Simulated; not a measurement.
VN: how the SCF end depends on the start

We look at VN: an unrelaxed test cell, picked because its SCF is hard, with 2 atoms per cell.

```
V N
1.0
     0.00000    2.07000    2.07000
     2.07000    0.00000    2.07000
     2.07000    2.07000    0.00000
V N
1 1
Direct
  0.00000 0.00000 0.00000
  0.52528 0.53192 0.47723
```

Atoms are numbered from 1 in the order listed.

Computed with an electronic-structure code, DFT, PBE+U, norm-conserving potentials, plane waves, scalar-relativistic.

* Hubbard term (Dudarev form): U − J = 3 eV on V d
* Plane-wave cutoff: 1240 eV
* k-point mesh: 5×5×5 (Γ-centred)
* Occupations: cold (Marzari–Vanderbilt) smearing, 0.1 eV

Moments by site are taken inside atomic spheres; the rest lies between them.

A static U favours moments and orbital order; the result depends on U and need not be the measured state. With one magnetic atom in the cell its copies can only be parallel; orders in a larger cell may lie lower.

The mesh is too coarse to rank close states of a metal with certainty: differences of some tens of meV/atom may change, at times in sign.

The default search lets the program follow hints of a lower state (another filling of open shells, a soft direction), where it sees any. The standard search may also try other magnetic orders and fillings, and need not reach the lowest state. With a search on, the program may also reshape the start on open shells.

| start | iterations | final moments of V1 (μB) | total (μB) | F − F(lowest) (meV/atom) |
| --- | --- | --- | --- | --- |
| occupation matrices typed (V1 up 2.73 in mixed orbitals, V1 down 0.83 in mixed orbitals), default search for lower states [spin density started apart from these, at V1 1.00 μB] | 17 | 1.45 | 1.90 | 0.0 |
| occupation matrices typed (V1 up 2.73 in mixed orbitals, V1 down 0.83 in mixed orbitals), occupations held until converged, default search for lower states [spin density started apart from these, at V1 1.00 μB] | 28 | 1.45 | 1.90 | 0.0 |
| standard search for lower states [V1 1.00 μB] | 111 | 1.45 | 1.90 | 2.0 |

Distinct self-consistent solutions found: 2, from 3 converged runs. The lowest is spin-polarised, site moments V1 1.45 μB, total 1.90 μB per cell; it was reached by 2 starts. These are lowest states among those tried, not proven ground states. States within about 5 meV/atom are too close for this mesh, smearing and search to settle their order.

Cost: 3 timed runs behind this (PBE+U single point; inputs of 2 atoms) took 17 s to 1.9 min of wall time each, on 2 threads (processor not recorded). The program was a development build.
